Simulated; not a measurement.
All numbers below come from DFT PBE, scalar-relativistic, plane waves, PAW. Several structures of SnTe3As were relaxed, and the powder pattern of one of them was computed from 10° to 70° in 2θ (λ = 1.5406 Å; lines under 1 % are left out).

Cu Kα1 powder pattern (kinematic, no thermal factors).
2θ (°) (relative intensity): 14.48 (46), 16.35 (10), 21.91 (23), 23.20 (3), 27.45 (100), 29.21 (10), 33.04 (83), 33.65 (30), 36.24 (19), 37.07 (3), 37.63 (46), 39.99 (10), 44.44 (4), 44.67 (12), 47.42 (30), 47.66 (3), 47.88 (22), 49.85 (8), 50.72 (24), 52.81 (2), 55.67 (27), 56.48 (8), 56.67 (6), 59.21 (3), 59.40 (6), 60.56 (2), 62.05 (21), 63.19 (3), 63.72 (2), 65.76 (4), 67.01 (5), 69.31 (9), 69.67 (7)

Question: Which structure gives it?
A.

```
Sn Te As
1.0
     6.08199    0.00000    0.00000
     0.00000    6.08199    0.00000
     0.00000    0.00000    5.34977
Sn Te As
1 3 1
Direct
  0.00000 0.00000 0.50000
  0.50000 0.50000 0.50000
  0.00000 0.50000 0.50000
  0.50000 0.00000 0.50000
  0.00000 0.00000 0.00000
```

B.

```
Sn Te As
1.0
     5.41823    0.00000    0.00000
     0.00000    5.41823    0.00000
     0.00000    0.00000    6.11038
Sn Te As
1 3 1
Cartesian
  2.7091 2.7091 5.2588
  2.7091 0.0000 0.7231
  0.0000 2.7091 0.7231
  0.0000 0.0000 3.3366
  0.0000 0.0000 5.8955
```

C.

```
Sn Te As
1.0
     5.64677    0.00000    0.00000
     0.00000    5.64677    0.00000
     0.00000    0.00000    5.64677
Sn Te As
1 3 1
Direct
  0.50000 0.50000 0.50000
  0.00000 0.50000 0.50000
  0.50000 0.50000 0.00000
  0.50000 0.00000 0.50000
  0.00000 0.00000 0.00000
```

Answer: B. Its strongest line, at 2θ = 27.45°, has d = λ/(2 sin θ) = 3.246 Å and is the (1 1 1) reflection of the conventional P4mm cell with a = 5.418 Å, c = 6.110 Å. The others have their strongest lines at 16.6° (A); 31.7° (C).

The cells needn't be stable.
